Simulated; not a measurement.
Method: DFT PBE, scalar-relativistic, plane waves, PAW. All cells share a 420 eV cutoff and Γ-centred k meshes spaced at most about 0.3 Å⁻¹ (about 0.25 or finer for metals, 2π included). Spin is collinear.

All energies are static (0 K, no zero-point motion).

Question: Which of these relaxed structures of Ni3Pt2 is the lowest in energy?
A. (parallel moments up to 0.7 μB) Space group C2/m (No. 12), monoclinic, a = 8.250 Å, b = 3.742 Å, c = 5.849 Å, β = 134.1°. Ni on a site of symmetry 2/m has 6 Pt at 2.59–2.68 Å and 6 Ni at 2.62–2.67 Å; Ni on a site of symmetry m has 6 Pt at 2.57–2.67 Å and 6 Ni at 2.60–2.67 Å; Pt has 9 Ni at 2.57–2.68 Å and 3 Pt at 2.67–2.70 Å.
B. (parallel moments up to 0.8 μB) Space group R-3m (No. 166), trigonal, a = 2.687 Å, c = 31.527 Å. Around Ni on a site of symmetry 3m lie 3 Ni at 2.46 Å, 3 Pt at 2.66 Å and 6 Ni at 2.69 Å; Ni on a site of symmetry -3m has 6 Pt at 2.65 Å and 6 Ni at 2.69 Å; Pt is surrounded by 6 Ni at 2.65–2.66 Å and 6 Pt at 2.69 Å.

Answer: A. The other, B, lies 53 meV/atom higher. Counting all near atoms (those within 1.25 times the shortest distance at each site): A has Ni 12, Pt 12; B has Ni 12, Pt 12. Both come from invented guesses.

These runs have no spin–orbit coupling, which can matter for Pt. The magnetic state reached may not be the lowest. Cells relaxed within their symmetry can be saddle points. Some types were kept out of the candidates beforehand, so the set may lack a known form.
